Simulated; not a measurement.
The calculation used DFT PBE, scalar-relativistic, plane waves, PAW. All cells share a 420 eV cutoff and Γ-centred k meshes spaced at most about 0.3 Å⁻¹ (about 0.25 or finer for metals, 2π included). No spin polarisation.

Temperature and zero-point effects are left out.

Two relaxed structures of Hf₃O:

A.

```
CELL_PARAMETERS angstrom
3.24580 0.00000 0.00000
-1.62290 2.81094 0.00000
0.00000 0.00000 15.39313
ATOMIC_POSITIONS crystal
Hf 0.33333 0.66667 0.08768
Hf 0.66667 0.33333 0.91232
Hf 0.33333 0.66667 0.41232
Hf 0.66667 0.33333 0.58768
Hf 0.33333 0.66667 0.75000
Hf 0.66667 0.33333 0.25000
O 0.00000 0.00000 0.00000
O 0.00000 0.00000 0.50000
```

B.

```
CELL_PARAMETERS angstrom
5.59412 0.00000 0.00000
-2.79706 4.84465 0.00000
0.00000 0.00000 5.13722
ATOMIC_POSITIONS crystal
Hf 0.66434 0.66434 0.00000
Hf 0.00000 0.66434 0.50000
Hf 0.66434 0.00000 0.50000
Hf 0.00000 0.33566 0.00000
Hf 0.33566 0.33566 0.50000
Hf 0.33566 0.00000 0.00000
O 0.33333 0.66667 0.25000
O 0.66667 0.33333 0.75000
```

Question: Which is lower in energy, and by how much?

Answer: B is lower, by 128 meV/atom. A has space group P6_3/mmc (No. 194), 17.6 Å³/atom and no gap on its mesh; B has space group P6_322 (No. 182), 17.4 Å³/atom and no gap. In A, Hf on a site of symmetry 3m has 3 O at 2.31 Å and 12 Hf at 3.12–3.29 Å; around Hf on a site of symmetry -6m2 lie 12 Hf at 3.12–3.25 Å; O is surrounded by 6 Hf at 2.31 Å. In B, around Hf lie 2 O at 2.26 Å and 12 Hf at 3.16–3.25 Å; around O lie 6 Hf at 2.26 Å. Both come from invented guesses. The lowest form computed isn't among them: it has the anti-AlF3 type, space group R-3c (No. 167), 17.4 Å³/atom and lies 5 meV/atom below the best shown.

These runs have no spin–orbit coupling, which can matter for Hf. Cells relaxed within their symmetry can be saddle points. Some candidate types were left out of the draw beforehand, so a known form may be missing.
